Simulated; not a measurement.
Below is a relaxed structure of SiGeS₃. The cell was found from a structure generator's guess, not taken from experiment.

These are results of DFT PBE, scalar-relativistic, plane waves, PAW, not measurements. Cutoff 420 eV, Γ-centred mesh, Gaussian smearing, no spin polarisation.

```
Si Ge S
1.0
     6.02594    0.00000    0.00000
    -3.01297    5.21862    0.00000
     0.00000    0.00000    3.27601
Si Ge S
1 1 3
Direct
  0.00000 0.00000 0.00000
  0.33333 0.66667 0.50000
  0.50490 0.49510 0.00000
  0.50490 0.00981 0.00000
  0.99019 0.49510 0.00000
```

Formation energies are uncorrected and refer to the elements' standard structures at the same level.

Problem. What space group does it have?

Solution. P-6m2 (No. 187). Conventional cell: a = 6.026 Å, c = 3.276 Å. Si has 6 S at 3.01 Å and 2 Si at 3.28 Å; around Ge lie 6 S at 2.43 Å; around S lie 2 Ge at 2.43 Å, 2 S at 2.92 Å and 2 Si at 3.01 Å.

Problem. What is its formation energy per atom?

Solution. +0.53 eV/atom. The separate elements lie lower, so it is unstable against them.

Problem. Is it a metal?

Solution. Yes, bands cross the Fermi level on the 6×6×12 mesh.

The last run used a 6×6×12 mesh (in the run's order of axes) for its 5-atom cell and Gaussian smearing of 0.10 eV. The reference form of S is held partly by dispersion forces, which this level lacks. Symmetry constrained the relaxation, so the result can be a saddle point. Another cell of SiGeS3 relaxed alike, in Amm2, lies 0.97 eV/atom lower, so this cell isn't the stable form at this level.

Wall-clock times with 5 atoms in the input, where recorded: PBE single point, 9.4 s; PBE cell relaxation (4 runs), 80 s to 4.6 min each. They ran on one thread of Intel Xeon at 2.5 GHz (Skylake/Cascade Lake). Launch command: `dft run input.yaml --threads 1 --pin off --max-ram 2560MiB --backend cpu --events-out ev --progress --plain --runs-dir out`. This isn't a like-for-like benchmark. The hosts were shared, and the program was a development build.
